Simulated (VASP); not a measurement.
The system is NiS2.

```xyz
3
Lattice="1.7117 0.9883 5.1751 -1.7117 0.9883 5.1751 0.0000 -1.9765 5.1751" Properties=species:S:1:pos:R:3 pbc="T T T"
Ni    0.0000    0.0000    0.0000
S     0.0000    0.0000    3.9124
S     0.0000    0.0000   11.6130
```

The cell was built by a generator and needn't be a form met in nature.

Base run:

| Property | Result |
| --- | --- |
| Program | VASP 6.6.1 |
| Functional | PBEsol |
| Potentials or basis | VASP PAW PBE potentials, release 64 (Ni, S) |
| Cutoff | 520 eV |
| k mesh | 6 × 6 × 6 |
| Occupations | gaussian, width 0.05 eV |
| Spin | collinear spin, ferromagnetic start |
| Starting moments | [1.0, 0.0, 0.0] μB |
| Fixed moment | 3 μB |

Its results: pressure -4.2 GPa; net moment 3.00 μB per cell; largest force 0.226 eV/Å.

**Question.** The run is repeated on the same cell with these changes: fixed moment from 3 μB to none; further incar settings from ALGO = Fast; EDIFF = 1e-07; NBANDS = 22 to ALGO = Normal; EDIFF = 1e-06. What comes out?

**Answer.** Pressure -12.5 GPa; net moment 0.00 μB per cell; largest force 1.464 eV/Å.

Caveats: the PAW data sets were made with another functional, which shifts forces and pressure a little; the moment is held away from its start (some runs); the total moment is fixed, so each spin has its own Fermi level (some runs); a cell with one magnetic atom can't hold antiferromagnetic order, which such compounds often take (some runs).

Of two timed runs behind this (PBEsol single point; inputs of 3 atoms), the shorter took 2.2 min of wall time and the longer 2.5 min, on one MPI rank of Intel Xeon Platinum 8488C (Sapphire Rapids). Launch command: `mpirun -np 1 vasp_std > vasp.out`. The hosts were shared with other jobs, which can slow a run.
